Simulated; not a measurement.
Level of theory: DFT PBE, scalar-relativistic, plane waves, PAW. All cells share a 420 eV cutoff and Γ-centred k meshes spaced at most about 0.3 Å⁻¹ (about 0.25 or finer for metals, 2π included). Collinear spin in cells that started with moments and kept them past the coarse steps, no spin elsewhere.

All energies are static (0 K, no zero-point motion). All come from trial cells, and lower structures may exist.

Question: Order these relaxed structures of GdTePd2 by energy, lowest first, with the energy over the lowest of them.
A.

Space group P4/mmm (No. 123). a = 3.782 Å, b = 3.782 Å, c = 6.000 Å, α = 90.00°, β = 90.00°, γ = 90.00°
```tsv
atom	site	symmetry	x	y	z
Gd	1b	4/mmm	0.0000	0.0000	0.5000
Te	1a	4/mmm	0.0000	0.0000	0.0000
Pd	2h	4mm	0.5000	0.5000	0.2550
```

B.

Space group P6_3/mmc (No. 194). a = 4.638 Å, b = 4.638 Å, c = 9.120 Å, α = 90.00°, β = 90.00°, γ = 120.00°
```csv
atom,site,symmetry,x,y,z
Gd,2d,-6m2,0.3333,0.6667,0.7500
Te,2a,-3m.,0.0000,0.0000,0.0000
Pd,4f,3m.,0.3333,0.6667,0.4072
```

Answer: B (0 meV/atom), A (169 meV/atom). Forms: B P6_3/mmc, moments up to 7.0 μB; A P4/mmm, moments up to 6.9 μB. Counting Gd or Pd atoms around Te (for each partner element, those within 1.25 times its shortest distance or 1.15 times the sum of covalent radii, where it is the nearest in units of that sum or under 1.3; a plus sign parts groups by distance over the sum of covalent radii): B has Te 12; A has Te 2+8.

Spin–orbit coupling, which can matter for Te, is left out. The 4f shell of Gd is treated without a Hubbard U, which places its levels poorly. The magnetic state reached may not be the lowest. Cells relaxed within their symmetry can be saddle points. Some candidate types were left out of the draw beforehand, so a known form may be missing.

Cost: of two of the runs behind this (PBE cell relaxation; inputs of 4 to 8 atoms), the shorter needed 8.9 min of wall time and the longer 12 min, on one thread of Intel Xeon Platinum 8259CL (Skylake/Cascade Lake). Launch command: `dft run input.yaml --threads 1 --pin off --max-ram 2560MiB --backend cpu --events-out ev --progress --plain --runs-dir out`. The hosts were shared, and the program was a development build.
